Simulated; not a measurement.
# AlP: the cell at several levels of theory, part 2 of 2

The system is AlP (NiAs type), a generated structure that needn't be the ground state.

Plane waves. Earlier steps stand in the parts before.

**3. r2SCAN: cell and atoms**

The cell of step 2 is the starting point.

File input.yaml:

```yaml
crystal:
  lattice:
    - [3.6098469148, 0.0, 0.0]
    - [-1.8049234574, 3.126219132, 0.0]
    - [0.0, 0.0, 5.7539652928]
  atoms:
    - { symbol: Al, position: [0.0, 0.0, 0.0] }
    - { symbol: Al, position: [0.0, 0.0, 0.5] }
    - { symbol: P, position: [0.3333333333, 0.6666666667, 0.25] }
    - { symbol: P, position: [0.6666666667, 0.3333333333, 0.75] }
kpoints:
  mp_grid: { grid: [12, 12, 4] }
hamiltonian:
  xc: r2scan
scf:
  occupations: { method: fermi_dirac, width: 0.02 }
relax:
  f_tol: 0.005
  cell: {}
output:
  write_density: true
  write_potential: true
  elf: true
  volumetric_format: npy
```

Started as:

```
dft run input.yaml --threads 2 --pin off --max-ram 2211MiB --backend cpu --events-out ev --progress --plain --runs-dir out
```

The program printed:

```text
Warning: RAYON_NUM_THREADS=2 ignored (pool sized by the plan → 2); use --threads N
Engine: dft, aarch64-unknown-linux-gnu
Pseudopotentials: kind: paw
Pseudopotential: Al, paw, valence charge 3, recommended cutoff 500 eV (meta_gga), Al.paw
Pseudopotential: P, paw, valence charge 5, recommended cutoff 500 eV (meta_gga), P.paw
Functional definition: r2SCAN
  parameter k0 = 0.174
  parameter k1 = 0.065
  parameter a1 = 4.9479
  exchange = r2scan_x(k0 = k0, k1 = k1, a1 = a1)
  correlation = r2scan_c
Crystal: 4 atoms, lattice volume = 64.934 Å³
Basis set: ecut = 500 eV, 1677 PW (Γ), exchange–correlation on 108×108×180 points (64 copies of the dense FFT grid, shifted against one another)
Bands: 12, of which v1, the nominal top of the filled ones, is band 8 counted from 1 (7 counted from 0)
Symmetry: 24 space group operations
Space group: P63/mmc (ITA 194), of the structure as read, at distance tolerance 4.0e-5 Å
k-points: 57 of 576
Non-local potential: Al, projectors of the file, l = 0: 2, l = 1: 2, l = 2: 1
Non-local potential: P, projectors of the file, l = 0: 2, l = 1: 2, l = 2: 2
PAW form: soft (Blöchl's): semilocal exchange-correlation on the pseudo side does not see the compensation charge
PAW frozen core: Al, regenerated for the run's functional (the file was generated under x = pbe(κ = 0.804, μ = 0.2195149727645171), c = pbe(β = 0.06672455060314922))
PAW frozen core: P, regenerated for the run's functional (the file was generated under x = pbe(κ = 0.804, μ = 0.2195149727645171), c = pbe(β = 0.06672455060314922))
PAW one-centre angular grid: Al, 302 points (default); XC on 160 Gauss nodes
PAW one-centre angular grid: P, 302 points (default); XC on 160 Gauss nodes
Initial density: superposition of atomic densities (neutral atoms: chi_scale 0, normalization atom), corrected by the library's trained network
Initial wavefunctions: pseudopotential atomic-orbital guess
Functional: x = r2scan, c = r2scan; τ floored in thin density (d = 2e-4 eV/Å³)
SCF iter   1: F=—  HF=-2600.814520 eV  |F-HF|=—  |Δ(HF+E_count)|=         —  Δρ=4.88e-3  dr2=1.78e-2  dr2_τ=2.44e-2  ethr=1.77e-3  ⟨swp⟩=7.2  Hψ=5487  notcnv=0
preconditioner: auto → none  [insulator: Δε(μ)=0.159 eV  Ē_g=9.132 eV  σ=0.020 eV  W_gap=0.83  n_scr=8 (ndim 8)  ℏωp=18.4 eV  f_vac=0.000  D(μ)=0.15/eV (n_scr^D=0)  ε∞_Penn≈5.1]
SCF iter   2: F=—  HF=-2600.905038 eV  |F-HF|=—  |Δ(HF+E_count)|=   9.05e-2  Δρ=2.81e-3  dr2=4.65e-3  dr2_τ=8.21e-5  ethr=1.11e-4  ⟨swp⟩=2.8  Hψ=1924  notcnv=0  defer=1
SCF iter   3: F=—  HF=-2600.905065 eV  |F-HF|=—  |Δ(HF+E_count)|=   2.62e-5  Δρ=2.92e-4  dr2=7.44e-5  dr2_τ=2.78e-6  ethr=2.91e-5  ⟨swp⟩=2.8  Hψ=1330  notcnv=0  defer=1
SCF iter   4: F=—  HF=-2600.905134 eV  |F-HF|=—  |Δ(HF+E_count)|=   6.91e-5  Δρ=6.06e-5  dr2=1.20e-6  dr2_τ=4.85e-8  ethr=4.65e-7  ⟨swp⟩=2.0  Hψ=1134  notcnv=0  defer=1
SCF iter   5: F=—  HF=-2600.905137 eV  |F-HF|=—  |Δ(HF+E_count)|=   3.21e-6  Δρ=1.73e-5  dr2=1.65e-7  dr2_τ=3.34e-9  ethr=7.48e-9  ⟨swp⟩=2.0  Hψ=1138  notcnv=0  defer=1
SCF iter   6: F=-2600.905137 eV  HF=-2600.905137 eV  |F-HF|=3.42e-9  |Δ(HF+E_count)|=   2.22e-7  Δρ=2.75e-6  dr2=7.45e-9  dr2_τ=1.97e-10  ethr=6.25e-10  ⟨swp⟩=8.6  Hψ=4188  notcnv=0
SCF 1 converged in 6 iterations: F = -2600.905137 eV  dr2 = 7.45e-9
relax step   1: F+E_penalty+E_count = -2600.90513715 eV  Δ(F+E_penalty+E_count) = +0.000e0 eV  max|allowed force component| = 1.758e-16 eV/Å  Δτ_max = 0.0000 Å  P = -1.732 GPa  Ω = 64.934 Å³  (6 SCF iters, dr2 threshold 1.00e-7 eV, accepted)
Crystal: 4 atoms, lattice volume = 64.056 Å³
Basis set: ecut = 500 eV, 1665 PW (Γ), exchange–correlation on 108×108×180 points (64 copies of the dense FFT grid, shifted against one another)
Initial density: handed on by an earlier stage of this run
Initial wavefunctions: those handed on with the density
iter 1 solved again at ethr=3.90e-6 eV; its pass at ethr=3.10e-3 eV (dr2=6.25e-4 eV) is discarded
SCF iter   1: F=—  HF=-2600.909019 eV  |F-HF|=—  |Δ(HF+E_count)|=         —  Δρ=9.49e-4  dr2=6.05e-4  dr2_τ=2.28e-4  ethr=3.90e-6  ⟨swp⟩=2.0  Hψ=5710  notcnv=0
preconditioner: auto → none  [insulator: Δε(μ)=0.316 eV  Ē_g=9.181 eV  σ=0.020 eV  W_gap=0.91  n_scr=8 (ndim 8)  ℏωp=18.6 eV  f_vac=0.000  D(μ)=0.16/eV (n_scr^D=0)  ε∞_Penn≈5.1]
SCF iter   2: F=—  HF=-2600.910130 eV  |F-HF|=—  |Δ(HF+E_count)|=   1.11e-3  Δρ=5.07e-4  dr2=1.68e-4  dr2_τ=1.98e-6  ethr=3.78e-6  ⟨swp⟩=2.0  Hψ=1354  notcnv=0
SCF iter   3: F=—  HF=-2600.910150 eV  |F-HF|=—  |Δ(HF+E_count)|=   1.97e-5  Δρ=1.67e-4  dr2=2.90e-5  dr2_τ=8.27e-7  ethr=1.05e-6  ⟨swp⟩=2.0  Hψ=1107  notcnv=0
SCF iter   4: F=—  HF=-2600.910141 eV  |F-HF|=—  |Δ(HF+E_count)|=   8.28e-6  Δρ=4.14e-5  dr2=1.31e-6  dr2_τ=1.59e-8  ethr=1.81e-7  ⟨swp⟩=2.7  Hψ=1128  notcnv=0
SCF iter   5: F=-2600.910142 eV  HF=-2600.910142 eV  |F-HF|=3.68e-8  |Δ(HF+E_count)|=   3.02e-7  Δρ=7.80e-6  dr2=2.25e-8  dr2_τ=2.86e-10  ethr=2.50e-9  ⟨swp⟩=9.0  Hψ=4376  notcnv=0
SCF 2 converged in 5 iterations: F = -2600.910142 eV  dr2 = 2.25e-8
relax step   2: F+E_penalty+E_count = -2600.91014176 eV  Δ(F+E_penalty+E_count) = -5.005e-3 eV  max|allowed force component| = 2.498e-16 eV/Å  Δτ_max = 0.0000 Å  P = -0.180 GPa  Ω = 64.056 Å³  energy of the carried Pulay correction = +7.001e-5 eV  (5 SCF iters, dr2 threshold 4.00e-7 eV, accepted)
Crystal: 4 atoms, lattice volume = 63.863 Å³
iter 1 solved again at ethr=8.74e-7 eV; its pass at ethr=3.10e-3 eV (dr2=1.40e-4 eV) is discarded
SCF iter   1: F=—  HF=-2600.911680 eV  |F-HF|=—  |Δ(HF+E_count)|=         —  Δρ=4.24e-4  dr2=1.38e-4  dr2_τ=2.44e-5  ethr=8.74e-7  ⟨swp⟩=2.2  Hψ=5616  notcnv=0
preconditioner: auto → none  [insulator: Δε(μ)=0.253 eV  Ē_g=9.197 eV  σ=0.020 eV  W_gap=0.84  n_scr=8 (ndim 8)  ℏωp=18.6 eV  f_vac=0.000  D(μ)=0.15/eV (n_scr^D=0)  ε∞_Penn≈5.1]
SCF iter   2: F=—  HF=-2600.911734 eV  |F-HF|=—  |Δ(HF+E_count)|=   5.38e-5  Δρ=1.71e-4  dr2=1.53e-5  dr2_τ=2.28e-7  ethr=8.62e-7  ⟨swp⟩=2.7  Hψ=1116  notcnv=0
SCF iter   3: F=—  HF=-2600.911743 eV  |F-HF|=—  |Δ(HF+E_count)|=   9.12e-6  Δρ=5.28e-5  dr2=1.08e-6  dr2_τ=2.64e-8  ethr=9.55e-8  ⟨swp⟩=2.8  Hψ=1182  notcnv=0
SCF iter   4: F=-2600.911745 eV  HF=-2600.911745 eV  |F-HF|=6.22e-8  |Δ(HF+E_count)|=   1.63e-6  Δρ=1.10e-5  dr2=3.96e-8  dr2_τ=4.23e-10  ethr=2.50e-9  ⟨swp⟩=9.0  Hψ=4357  notcnv=0
SCF 3 converged in 4 iterations: F = -2600.911745 eV  dr2 = 3.96e-8
relax step   3: F+E_penalty+E_count = -2600.91174480 eV  Δ(F+E_penalty+E_count) = -1.603e-3 eV  max|allowed force component| = 6.661e-16 eV/Å  Δτ_max = 0.0000 Å  P = +0.127 GPa  Ω = 63.863 Å³  energy of the carried Pulay correction = +8.910e-5 eV  (4 SCF iters, dr2 threshold 4.00e-7 eV, accepted)
Crystal: 4 atoms, lattice volume = 63.939 Å³
iter 1 solved again at ethr=1.73e-8 eV; its pass at ethr=3.10e-3 eV (dr2=2.77e-6 eV) is discarded
SCF iter   1: F=—  HF=-2600.911780 eV  |F-HF|=—  |Δ(HF+E_count)|=         —  Δρ=5.75e-5  dr2=3.08e-6  dr2_τ=1.84e-6  ethr=1.73e-8  ⟨swp⟩=2.5  Hψ=5403  notcnv=0
preconditioner: auto → none  [insulator: Δε(μ)=0.256 eV  Ē_g=9.190 eV  σ=0.020 eV  W_gap=0.84  n_scr=8 (ndim 8)  ℏωp=18.6 eV  f_vac=0.000  D(μ)=0.15/eV (n_scr^D=0)  ε∞_Penn≈5.1]
SCF iter   2: F=—  HF=-2600.911789 eV  |F-HF|=—  |Δ(HF+E_count)|=   8.68e-6  Δρ=2.64e-5  dr2=4.89e-7  dr2_τ=7.48e-9  ethr=1.73e-8  ⟨swp⟩=2.0  Hψ=1138  notcnv=0
SCF iter   3: F=-2600.911789 eV  HF=-2600.911789 eV  |F-HF|=8.63e-9  |Δ(HF+E_count)|=   8.79e-8  Δρ=5.05e-6  dr2=9.15e-9  dr2_τ=4.40e-10  ethr=5.54e-10  ⟨swp⟩=8.6  Hψ=4227  notcnv=0
SCF 4 converged in 3 iterations: F = -2600.911789 eV  dr2 = 9.15e-9
relax step   4: F+E_penalty+E_count = -2600.91178897 eV  Δ(F+E_penalty+E_count) = -4.417e-5 eV  max|allowed force component| = 5.181e-16 eV/Å  Δτ_max = 0.0000 Å  P = -0.005 GPa  Ω = 63.939 Å³  energy of the carried Pulay correction = +8.232e-5 eV  (3 SCF iters, dr2 threshold 8.87e-8 eV, accepted)
Initial wavefunctions: pseudopotential atomic-orbital guess (no wavefunctions were taken with the density)
iter 1 solved again at ethr=1.69e-7 eV; its pass at ethr=3.10e-3 eV (dr2=2.70e-5 eV) is discarded
SCF iter   1: F=—  HF=-2600.911706 eV  |F-HF|=—  |Δ(HF+E_count)|=         —  Δρ=8.25e-6  dr2=1.15e-8  dr2_τ=1.56e-8  ethr=1.69e-7  ⟨swp⟩=3.1  Hψ=7585  notcnv=0
eigensolver tolerance schedule: the retry pair's looser diagonalisation over-reported the residual by 2349.25 of it (diagonalisation noise at 0.15 of the residual, at the tolerance the schedule requests for it); recorded, not acted on — ethr = c·dr2/N_el stays at c = 1.0e-1
preconditioner: auto → none  [insulator: Δε(μ)=0.257 eV  Ē_g=9.190 eV  σ=0.020 eV  W_gap=0.84  n_scr=8 (ndim 8)  ℏωp=18.6 eV  f_vac=0.000  D(μ)=0.15/eV (n_scr^D=0)  ε∞_Penn≈5.1]
SCF iter   2: F=—  HF=-2600.911706 eV  |F-HF|=—  |Δ(HF+E_count)|=   4.38e-7  Δρ=4.25e-6  dr2=2.99e-9  dr2_τ=1.82e-9  ethr=7.17e-11  ⟨swp⟩=2.5  Hψ=1211  notcnv=0
SCF iter   3: F=—  HF=-2600.911706 eV  |F-HF|=—  |Δ(HF+E_count)|=   1.62e-8  Δρ=3.38e-7  dr2=7.11e-11  dr2_τ=3.31e-12  ethr=1.87e-11  ⟨swp⟩=2.0  Hψ=1142  notcnv=0
SCF iter   4: F=-2600.911706 eV  HF=-2600.911706 eV  |F-HF|=2.05e-11  |Δ(HF+E_count)|=  4.91e-11  Δρ=1.85e-7  dr2=3.34e-11  dr2_τ=1.11e-12  ethr=1.00e-12  ⟨swp⟩=7.0  Hψ=3822  notcnv=0
SCF 5 converged in 4 iterations: F = -2600.911706 eV  dr2 = 3.34e-11
relax step   5: F+E_penalty+E_count = -2600.91170605 eV  Δ(F+E_penalty+E_count) = +8.292e-5 eV  max|allowed force component| = 5.181e-16 eV/Å  Δτ_max = 0.0000 Å  P = -0.004 GPa  Ω = 63.939 Å³  stress off target by 6.35e-3 GPa  SCF on the basis re-selected at this cell (its energy is not comparable with the rows above)  (4 SCF iters)
basis re-selected at this cell: Δ(F+E_penalty+E_count) = +8.292e-5 eV, ΔP = +0.001 GPa vs the last step (what re-selecting the basis moved, of the pressure what is left beyond the Pulay correction that the steps carried, after the strain that the cell walked since its last selection, with what the two solves' SCF thresholds leave and, on support functions, any second-order correction that the steps lacked; it is no measure of the basis error at this ecutwfc). This SCF's stress stands 6.35e-3 GPa from its target on what of the cell is left free (relax.cell.stress_tol is 5.00e-2 GPa) and its largest allowed force component is 5.18e-16 eV/Å (relax.f_tol is 5.00e-3 eV/Å): within both
SCF converged after 4 iterations
Free energy (F): -2600.911706 eV
Harris-Foulkes:  -2600.911706 eV  (|F-HF|=2.05e-11)
Internal energy: -2600.911494 eV  (E = F + TS)
E sigma→0 (E₀):  -2600.911600 eV
Entropy (-TS):   -0.000212 eV (-0.053 meV/atom)
Fermi energy:    8.323394 eV
--- Per-component energies (eV) ---
  E_band       = 44.817017
  E_kinetic    = 192.374611
  E_local      = -77.443559  (includes V_loc(G=0)·N_el)
  E_nonlocal   = 84.697981
  E_hartree    = 27.735470
  E_xc         = -193.197280
  E_vxc        = -196.736095  (∫ρ·V_xc dr)
  E_paw        = -2097.470861  (= ΣΔE_a)
  E_vpaw       = -22.088564  (= ΣTr[D̂ρ^β])
  E_aug_tail   = -0.000000  (compensation charges beyond the density's cutoff)
  E_vtau       = 8.541751  (kinetic-family band-sum trace: ∫τ·v_τ [+ j·A + Jᵃ·Aᵃ] dr)
  E_ewald      = -537.305955
  E_core_change = -0.301900  (= ΣΔE_core)
  E_smearing   = -0.000212  (= −TS)
  E_closure    = 0.000000  (closes the sum)
  Σ components = -2600.911706   (vs F -2600.911706, Δ=0.00e0)
--- Forces (eV/Å), atoms counted from 1 ---
  atom   1  Al    -0.00000000     0.00000000    -0.00000000
  atom   2  Al    -0.00000000     0.00000000     0.00000000
  atom   3  P      0.00000000    -0.00000000     0.00000000
  atom   4  P      0.00000000     0.00000000    -0.00000000
  max |Σ_I F_I| component: 2.96e-31 eV/Å
--- Stress (GPa, compression-positive) ---
       -0.006347       0.000000      -0.000000
        0.000000      -0.006347      -0.000000
       -0.000000      -0.000000      -0.000410
  P = ⅓ Tr σ = -0.0044 GPa (-0.044 kbar)
--- Band table (eV; the first three rows and the last of 57) ---
  k-point 0: bands = ["-5.7162", "-2.7396", "0.6337", "7.6063", "7.6063", "7.9159", "7.9159", "8.9888", "11.4178", "11.5430", "13.8009", "13.8009"]
  k-point 1: bands = ["-5.4548", "-3.5523", "1.9203", "7.2485", "7.6932", "7.6932", "7.9203", "7.9203", "11.5305", "11.5874", "13.0449", "13.0449"]
  k-point 2: bands = ["-4.6932", "-4.6932", "4.4371", "4.4371", "7.8545", "7.8545", "7.8545", "7.8545", "11.6208", "11.6208", "12.6860", "12.6860"]
  k-point 56: bands = ["-2.0283", "-2.0283", "1.5144", "1.5144", "2.6638", "2.6638", "7.7766", "7.7766", "11.2830", "11.2830", "11.7524", "11.7524"]
--- Relaxed structure (4 steps of the walk, 4 accepted, 1 SCFs on fresh bases) ---
  F+E_penalty+E_count = -2600.91170605 eV   max|allowed force component| = 5.181e-16 eV/Å   (the final SCF, on the basis selected at the relaxed cell)
  cell:  # Å, volume = 63.9385 Å³
    - [3.5985837492867936, 0.0, -4.324250052721212e-34]
    - [-1.7992918746433968, 3.1164649445282144, -7.106439633703353e-19]
    - [-5.054645222500115e-34, -1.3079763535838706e-18, 5.701231149047258]
  atoms:
    - { symbol: Al, position: [-5.881296864701213e-35, -2.759423074648609e-35, -2.7239055526761686e-36] }
    - { symbol: Al, position: [-6.018531076210112e-35, -4.81482486096809e-35, 0.5] }
    - { symbol: P, position: [0.33333333333333337, 0.6666666666666669, 0.25] }
    - { symbol: P, position: [0.6666666666666667, 0.3333333333333333, 0.75] }
```

Run time: 28 s. Hardware: 2 threads of an Arm CPU, shared host; peak memory 0.58 GiB.

Step by step:

| step | energy change (meV/atom) | largest force (eV/Å) | pressure (GPa) | volume (Å³/atom) |
| --- | --- | --- | --- | --- |
| 1 | 0.0 | 0.0000 | -1.73 | 16.234 |
| 2 | -1.3 | 0.0000 | -0.18 | 16.014 |
| 3 | -1.7 | 0.0000 | 0.13 | 15.966 |
| 4 | -1.7 | 0.0000 | 0.00 | 15.985 |
| 5 | -1.6 | 0.0000 | 0.00 | 15.985 |

The table lists every geometry solved, with passes on a fresh basis, whose energies don't compare exactly with the rows above.

```
                         before     after   change
                a (Å)     3.610     3.599  -0.31 %
                c (Å)     5.754     5.701  -0.92 %
     volume (Å³/atom)    16.234    15.985  -1.53 %
shortest distance (Å)     2.532     2.520  -0.51 %
          space group  P6_3/mmc  P6_3/mmc     same
```

Density in a lattice plane of the grid's cell (edges 3.60 and 5.70 Å, at 1.000 of the third edge), which holds Al.

Ten even steps from '0' (0.05 e/Å³) to '9' (0.36 e/Å³):
```
0013444333444310
1235555555555532
3455667777766554
4455678999876554
4455679999976554
4455678999876554
4455667777766554
1234555555555432
0013444333444310
0002443323344200
0013444333444310
1234555555555432
4455667777766554
4455678999876554
4455679999976554
4455678999876554
3455667777766554
1235555555555532
0013444333444310
0002343323343200
```
Columns run along the first of these edges and rows up along the second, over one cell in 16 and 20 even steps from the bottom left corner. Atoms in the plane (fractional): Al at (1.00, 1.00), Al at (1.00, 0.50).

ELF in the same plane.

Values, 12 rows by 8 columns:
```
0.02 0.16 0.53 0.50 0.44 0.50 0.53 0.16
0.26 0.43 0.63 0.69 0.66 0.69 0.63 0.43
0.30 0.40 0.61 0.71 0.67 0.71 0.61 0.40
0.26 0.42 0.63 0.69 0.66 0.69 0.63 0.42
0.01 0.15 0.54 0.50 0.44 0.50 0.54 0.15
0.07 0.02 0.30 0.30 0.21 0.30 0.30 0.02
0.01 0.15 0.54 0.50 0.44 0.50 0.54 0.15
0.26 0.42 0.63 0.69 0.66 0.69 0.63 0.42
0.30 0.40 0.61 0.71 0.67 0.71 0.61 0.40
0.26 0.43 0.63 0.69 0.66 0.69 0.63 0.43
0.02 0.16 0.53 0.50 0.44 0.50 0.53 0.16
0.08 0.02 0.29 0.29 0.20 0.29 0.29 0.02
```
Columns run along the first of these edges and rows up along the second, over one cell in 8 and 12 even steps from the bottom left corner. Atoms in the plane (fractional): Al at (1.00, 1.00), Al at (1.00, 0.50).

Both are smooth fields of the valence electrons: close to the nuclei they are not physical.

Outside the cores ELF peaks at 0.89 on the P–Al line, 1.0 Å from P.

**4. Results**

This closing draws on all 2 parts.

| level | a (Å) | c (Å) | volume (Å³/atom) | space group | SCF geometries |
| --- | --- | --- | --- | --- | --- |
| PBE | 3.610 | 5.754 | 16.234 | P6_3/mmc | 8 |
| r2SCAN | 3.599 | 5.701 | 15.985 | P6_3/mmc | 5 |

**Reading.** The first relaxation changed the volume by +21.1 % from the start. The volume runs from r2SCAN (least) to PBE (most), a spread of 1.6 %, or 0.5 % in length if all axes shared it alike.
